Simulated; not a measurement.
# CaS, a known structure type with other elements, at an estimated volume

```yaml
crystal:
  lattice:
    - [0.00000, 2.89682, 2.89682]
    - [2.89682, 0.00000, 2.89682]
    - [2.89682, 2.89682, 0.00000]
  atoms:
    - { symbol: Ca, position: [0.00000, 0.00000, 0.00000] }
    - { symbol: S, position: [0.50000, 0.50000, 0.50000] }
```

The numbers come from plane-wave PAW DFT: PBE, no spin polarisation, 420 eV, 8×8×8 Γ-centred k points, gaussian occupations (width 0.2246 eV). Nothing was relaxed.

Stress: The pressure is -2.2 GPa (compression positive), so with the atoms held at these fractions the cell would first shrink.
Contacts: Ca–S at 2.90 Å: least valence density 0.16 e/Å³ and ELF 0.10 there, a closed-shell (ionic or weak) contact. Both are smooth PAW fields, read partly inside the augmentation spheres.
Formation energy: -2.16 eV an atom against the elements' usual phases (free molecules for gases, crystals otherwise, with no correction for O₂ or N₂), so it is bound against them; other compounds may still compete. Relaxing would lower it.
Electronic structure: The gap is 2.47 eV, indirect (the least direct gap found is 3.24 eV).

Origin: a known structure type with other elements, at an estimated volume, so it need not be a known compound. Caveats: wide smearing.

Cost: the run behind this (2 atoms in its input) took 9.8 s of wall time on one thread (processor not recorded). The program was a development build.
